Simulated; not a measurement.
**What DFT gives for RbCd4As3**

```
CELL_PARAMETERS angstrom
4.48474 0.00000 0.00000
0.00000 4.48474 0.00000
0.00000 0.00000 11.13284
ATOMIC_POSITIONS crystal
Rb 0.00000 0.00000 0.50000
Cd 0.00000 0.50000 0.15912
Cd 0.50000 0.00000 0.15912
Cd 0.00000 0.50000 0.84088
Cd 0.50000 0.00000 0.84088
As 0.50000 0.50000 0.29233
As 0.50000 0.50000 0.70767
As 0.00000 0.00000 0.00000
```

Single point with PBE, no spin polarisation. Cutoff 420 eV, PAW datasets, 6×6×3 Γ-centred k mesh, gaussian filling (width 0.0564 eV).

(1) Is there a gap?

(2) Describe some of the short contacts.

(3) How is the charge shared?

(4) Where is the largest force?

Origin: a known structure type with other elements, at an estimated volume, so it need not be a known compound. Caveats: the gap is not wide against the smearing.

## Answers

(1) Counting bands on this mesh leaves a gap of 0.10 eV, but it is narrow, so a finer mesh and a narrower smearing would have to settle it.

(2) Cd–As at 2.69 Å: least valence density 0.34 e/Å³ and ELF 0.39 there. Cd–Cd at 3.17 Å: least valence density 0.14 e/Å³ and ELF 0.18 there. Rb–As at 3.92 Å: least valence density 0.04 e/Å³ and ELF 0.04 there, so no covalent bond. Both are smooth PAW fields, read partly inside the augmentation spheres.

(3) Bader charges in e: Rb +0.80, Cd +0.42, As -0.83. In the mean Rb gives up most and As takes most.

(4) The largest is on As6 (and as large on other atoms): 0.54 eV/Å, components (0.00, 0.00, 0.54). It makes 123° with the line to a nearest neighbour, Cd2 at 2.69 Å.

Timing: the run behind this (8 atoms in its input) needed 87 s on one thread (processor not recorded). The program was a development build.
